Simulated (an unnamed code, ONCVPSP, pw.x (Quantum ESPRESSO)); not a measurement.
## Equation-of-state test of one ONCV potential (P)

```json
{
 "Element": "phosphorus",
 "Generator": "ONCVPSP 4.0.1.1 (patched build)",
 "Type": "optimised norm-conserving Vanderbilt (ONCV)",
 "Functional": "PBE",
 "Relativity": "scalar-relativistic",
 "Frozen core": "[Ne]",
 "Valence charge": "5",
 "Reference configuration": "3s2 3p1 (charge +2)",
 "Partial waves": "3s: rc 1.30 bohr, ncon 3, nbas 6, qcut 5.1 1/bohr, 1 projector; 3p: rc 1.65 bohr, ncon 4, nbas 7, qcut 4.2 1/bohr, 1 projector; d scattering state at 0.25 Ha: rc 1.50 bohr, ncon 4, nbas 7, qcut 6.8 1/bohr, 1 projector",
 "Local potential": "polynomial inside 1.05 bohr (lpopt 2, dvloc0 0 Ha)",
 "Core correction": "Teter function, fcfact 3.5, rcfact 1.15"
}
```

In the d channel the program set the typed energies aside and used 0.050 Ha.

Crystal test: diamond P in pw.x 7.5, no spin, 8³ k-points, Fermi–Dirac smearing 0.01 Ry, cutoffs 55/220 Ry. The reference is all-electron LAPW (unnamed code) with the same functional, mesh and smearing; V0 and B0 come from Birch–Murnaghan fits to the pressures at five volumes. Errors are pseudo minus all-electron; Δ is the rms difference of the E(V) curves that follow from these fits, minima aligned, over ±6 % about the mean V0. Mesh and smearing are coarse, so the numbers serve the comparison and aren't converged zero-temperature values; the lattice is a test structure that the element need not adopt.

| V (Å³/atom) | P all-electron (GPa) | P pseudo (GPa) |
| --- | --- | --- |
| 19.902 | 1.99 | 1.66 |
| 20.425 | 0.85 | 0.51 |
| 20.949 | -0.21 | -0.56 |
| 21.473 | -1.21 | -1.56 |
| 21.996 | -2.14 | -2.49 |

All-electron: a0 = 5.504 Å (V0 = 20.84 Å³/atom), B0 = 41.6 GPa.

Pseudopotential: mean pressure error (GPa): -0.34; a0 (Å): 5.489; a0 error (%): -0.27; B0 error (%): +1.7; Δ (meV/atom): 1.5.

Task: At the middle volume, how do free energy and pressure move when the wave cutoff is lowered (ecutrho kept at four times it)?

Result:

```csv
cutoff (Ry),shift of F (meV/atom),shift of P (GPa)
25,+34.5,-0.32
33,+12.7,-0.05
44,+2.5,-0.09
```

The run at the middle volume (29 k-points, 8 iterations) took about 17 s on one core of a shared host (Neoverse-N1, 64 threads, 124 GiB, load 61).
